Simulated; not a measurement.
Computed with DFT PBE, scalar-relativistic, plane waves, PAW. All cells share a 420 eV cutoff and Γ-centred k meshes spaced at most about 0.3 Å⁻¹ (about 0.25 or finer for metals, 2π included). No spin polarisation.

Temperature and zero-point effects are left out.

Compare these two cells of Sc₂GaN₂, each relaxed at this level.

A.

```cif
data_structure
_symmetry_space_group_name_H-M 'I4/mmm'
_symmetry_Int_Tables_number 139
_cell_length_a 3.1352
_cell_length_b 3.1352
_cell_length_c 13.7156
_cell_angle_alpha 90.000
_cell_angle_beta 90.000
_cell_angle_gamma 90.000
_cell_volume 134.81
loop_
_atom_site_label
_atom_site_type_symbol
_atom_site_symmetry_multiplicity
_atom_site_Wyckoff_symbol
_atom_site_fract_x
_atom_site_fract_y
_atom_site_fract_z
_atom_site_occupancy
Sc1 Sc 4 e 0.00000 0.00000 0.33198 1
Ga1 Ga 2 a 0.00000 0.00000 0.00000 1
N1 N 4 e 0.50000 0.50000 0.32715 1
```

B.

```cif
data_structure
_symmetry_space_group_name_H-M 'P-3m1'
_symmetry_Int_Tables_number 164
_cell_length_a 3.5986
_cell_length_b 3.5986
_cell_length_c 7.6566
_cell_angle_alpha 90.000
_cell_angle_beta 90.000
_cell_angle_gamma 120.000
_cell_volume 85.87
loop_
_atom_site_label
_atom_site_type_symbol
_atom_site_symmetry_multiplicity
_atom_site_Wyckoff_symbol
_atom_site_fract_x
_atom_site_fract_y
_atom_site_fract_z
_atom_site_occupancy
Sc1 Sc 2 d 0.66667 0.33333 0.64808 1
Ga1 Ga 1 a 0.00000 0.00000 0.00000 1
N1 N 2 d 0.66667 0.33333 0.36239 1
```

Problem. Which is lower in energy, and by how much?

Solution. A is lower, by 239 meV/atom. A has space group I4/mmm (No. 139), 13.5 Å³/atom and no gap on its mesh; B has space group P-3m1 (No. 164), 17.2 Å³/atom and no gap. Counting N atoms around Ga and Sc (those within 1.25 times the shortest such distance or 1.15 times the sum of covalent radii, 1.27 where that leaves under three; the shortest distance is added where it exceeds 1.18 times the sum of covalent radii), A has Sc 5, Ga 2 from 2.4 Å and B has Sc 4, Ga 6 from 3.5 Å. The denser one is the lower, and pressure would at first widen the difference. In A, Sc has 5 N at 2.18–2.22 Å, 8 Sc at 3.14–3.16 Å and 4 Ga at 3.20 Å; Ga has 2 N at 2.37 Å, 4 Ga at 3.14 Å and 8 Sc at 3.20 Å; around N lie 5 Sc at 2.18–2.22 Å and 1 Ga at 2.37 Å. In B, Sc is surrounded by 4 N at 2.08–2.19 Å, 3 Sc at 3.08 Å and 3 Ga at 3.40 Å; Ga is surrounded by 6 Sc at 3.40 Å, 6 N at 3.47 Å and 6 Ga at 3.60 Å; N has 4 Sc at 2.08–2.19 Å, 3 N at 2.96 Å and 3 Ga at 3.47 Å. Both come from invented guesses. Shaken at random and relaxed again, B falls into a cell with space group P-1 (No. 2), 128 meV/atom lower, so it is a saddle point or a shallow minimum.

A magnetic state wasn't ruled out in cells without spin, among them I4/mmm, P-3m1. Cells without such a test can be saddle points.
